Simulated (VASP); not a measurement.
# C3N4: relaxation of cell and atoms with PBE

C3N4:

```
C N
1.0
     3.48101    0.00000    0.00000
     0.00000    3.48101    0.00000
     0.00000    0.00000    3.48101
C N
3 4
Cartesian
  1.7405 1.7405 0.0000
  0.0000 1.7405 1.7405
  1.7405 0.0000 1.7405
  1.7405 1.7405 1.7405
  1.7405 0.0000 0.0000
  0.0000 1.7405 0.0000
  0.0000 0.0000 1.7405
```

The cell was built by a generator and needn't be a form met in nature.

The cell isn't the ideal one: species swapped into the W3N4 type (Pm-3m, No. 221).

```yaml
Program: VASP 6.6.1
Task: relaxation of cell and atoms
Functional: PBE
Potentials_or_basis: VASP PAW PBE potentials, release 64 (C, N)
Cutoff: 600 eV
k_mesh: 6 × 6 × 6
Occupations: gaussian, width 0.1 eV
Spin: no spin polarisation
Dipole_correction: no
Further_INCAR_settings: ALGO = Normal; EDIFF = 1e-06; IBRION = 2; EDIFFG = -0.04; NSW = 90; ISIF = 3
```

```yaml
Relaxed_volume: 5.86 Å³/atom
Relaxed_cell: a = 3.449 Å, b = 3.449 Å, c = 3.449 Å, α = 90.00°, β = 90.00°, γ = 90.00°
Space_group_after_relaxing_to_0.05_Å: Pm-3m (No. 221)
Energy_gained_by_relaxing: 3.8 meV/atom
Ionic_steps: 3
Pressure_after_relaxing: 0.0 GPa
Band_gap_on_the_k_mesh: none (metal or under the smearing width)
```

The path:
```csv
step,energy change (eV),largest force (eV/Å),pressure (GPa),volume (Å³)
1,0.0000,0.0000,-7.14,42.18
2,-0.0219,0.0000,3.20,40.56
3,-0.0264,0.0000,-0.02,41.03
```

Final structure:
```xyz
7
Lattice="3.4489 0.0000 0.0000 0.0000 3.4489 0.0000 0.0000 0.0000 3.4489" Properties=species:S:1:pos:R:3 pbc="T T T"
C     1.7245    1.7245    0.0000
C     0.0000    1.7245    1.7245
C     1.7245    0.0000    1.7245
N     1.7245    1.7245    1.7245
N     1.7245    0.0000    0.0000
N     0.0000    1.7245    0.0000
N     0.0000    0.0000    1.7245
```

Levels at points of the mesh, in eV from the Fermi level:
| k point | band 12 | band 13 | band 14 | band 15 | band 16 | band 17 | band 18 | band 19 | band 20 |
| --- | --- | --- | --- | --- | --- | --- | --- | --- | --- |
| (0.00, 0.00, 0.00) | -5.25 | -5.25 | -4.90 | -4.90 | 0.28 | 0.28 | 0.28 | 1.47 | 8.70 |
| (0.50, 0.00, 0.00) | -5.44 | -5.10 | -2.79 | -0.94 | -0.94 | 0.07 | 1.11 | 3.47 | 3.95 |
| (0.50, 0.50, 0.00) | -2.51 | -2.18 | -1.82 | -1.82 | -0.79 | 1.99 | 2.47 | 2.47 | 2.67 |
| (0.50, 0.50, 0.50) | -0.97 | -0.97 | -0.97 | 0.78 | 0.78 | 1.00 | 1.00 | 1.14 | 1.14 |

It took 26 s on 1 thread of Intel(R) Xeon(R) Platinum 8488C (Sapphire Rapids) (shared host), peak memory 0.15 GiB.
